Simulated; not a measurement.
# Al2InN3: the band gap up the ladder of functionals

One table from this session's results is given with a row withheld; the runs are named, their logs left out.

Program: an electronic-structure code. PAW datasets, plane waves. No spin polarisation. The prototype was imposed, so other structures may be more stable.

### The cell

The cell was relaxed beforehand with r2SCAN.

The symmetry is Imm2 (No. 44, orthorhombic); conventional cell a = 3.212 Å, b = 9.715 Å, c = 4.579 Å, 11.91 Å³ an atom. Around Al lie 4 N at 1.88–1.92 Å; around N lie 3 Al at 1.89–1.92 Å and 1 In at 2.17 Å; around In lie 4 N at 2.13–2.17 Å; around N lie 2 Al at 1.88 Å and 2 In at 2.13 Å.

Coordinates:

```cif
data_structure
_symmetry_space_group_name_H-M 'Imm2'
_symmetry_Int_Tables_number 44
_cell_length_a 3.2116
_cell_length_b 9.7153
_cell_length_c 4.5792
_cell_angle_alpha 90.000
_cell_angle_beta 90.000
_cell_angle_gamma 90.000
_cell_volume 142.88
loop_
_atom_site_label
_atom_site_type_symbol
_atom_site_symmetry_multiplicity
_atom_site_Wyckoff_symbol
_atom_site_fract_x
_atom_site_fract_y
_atom_site_fract_z
_atom_site_occupancy
Al1 Al 4 d 0.50000 0.17039 0.50122 1
N1 N 4 d 0.00000 0.18316 0.27418 1
In1 In 2 a 0.00000 0.00000 0.00315 1
N2 N 2 b 0.50000 0.00000 0.69606 1
```

Set-up of the first run:

The input, input.yaml:

```yaml
crystal:
  lattice:
    - [-1.6057788967, 4.8576604749, 2.2896245852]
    - [1.6057788967, -4.8576604749, 2.2896245852]
    - [1.6057788967, 4.8576604749, -2.2896245852]
  atoms:
    - { symbol: Al, position: [0.6716142893, 1.0012197149, 0.6703945745] }
    - { symbol: "N", position: [0.4573391064, 0.2741783094, 0.183160797] }
    - { symbol: Al, position: [0.3308251404, 0.0012197149, 0.3296054255] }
    - { symbol: "N", position: [0.0910175124, 0.2741783094, 0.816839203] }
    - { symbol: In, position: [0.0031472633, 0.0031472633, 0.0] }
    - { symbol: "N", position: [0.6960566882, 0.1960566882, 0.5] }
kpoints:
  mp_grid: { grid: [10, 10, 10] }
  band_path:
    path:
      - [[0.0, 0.0, 0.0], [0.5, -0.5, 0.5], [0.2773185212684, -0.2773185212684, 0.7226814787316]]
      - [[-0.2773185212684, 0.2773185212684, 0.2773185212684], [0.0, 0.0, 0.0], [0.3055410716287, 0.3055410716287, -0.3055410716287]]
      - [[0.6944589283713, -0.3055410716287, 0.3055410716287], [0.5, -0.5, 0.5]]
      - [[0.0, 0.0, 0.0], [-1.255188186811e-17, 0.5, 1.255188186811e-17], [0.25, 0.25, 0.25], [0.5, -1.255188186811e-17, 1.255188186811e-17], [0.0, 0.0, 0.0], [-1.370051330261e-17, 1.370051330261e-17, 0.5], [0.25, 0.25, 0.25]]
    npoints: 10
hamiltonian:
  xc: pbe
scf:
  occupations: { method: fermi_dirac, width: 0.02 }
  n_extra_bands: 5
output:
  forces: true
  stress: true
  eigenvalues: true
```

Started as:

```
dft run input.yaml --threads 2 --pin off --max-ram 29491MiB --backend cpu --events-out ev --progress --plain --runs-dir out
```

Steps of the session up to this table: Band structure with PBE; Single point with r2SCAN; Single point with HSE06; PBE+SOC; Single point with PBE0.

One of the session's tables, all rows but one given; the rest of the session is left out.

```
  level  gap (eV)
    PBE      1.77
 r2SCAN      2.19
  HSE06         ?
PBE+SOC      1.77
   PBE0      3.62
```

Q: Estimate the row for HSE06 from the others.

**Answer.** gap (eV): 2.92. In the column «gap (eV)» it lies between r2SCAN (2.19) and PBE0 (3.62).

Meshes: PBE 10×10×10, r2SCAN 10×10×10, HSE06 6×6×6, PBE+SOC 10×10×10, PBE0 6×6×6

PBE reaches 61 % of the HSE06 value, and r2SCAN 75 %. PBE0 lies 0.70 eV above HSE06, which differs from it by screening the long-range exchange.

Limits of these values: Warnings in the runs' records: stress scf threshold loose, stress exchange threshold loose.

Cost: 5 timed runs behind this (inputs of 6 atoms) took 14 s to 3.6 min of wall time each (median 95 s), on 2 threads of AMD EPYC 7R13 (Zen 3), plus one NVIDIA H100 GPU for 3 of the runs. Among them: PBE band structure, 14 s on 2 threads; r2SCAN single point, 26 s on 2 threads; PBE0 single point, 2.1 min on one NVIDIA H100 GPU, with 2 threads; HSE06 single point, 3.6 min on one NVIDIA H100 GPU, with 2 threads. This isn't a like-for-like benchmark. The hosts were shared with other jobs. The program was a development build.
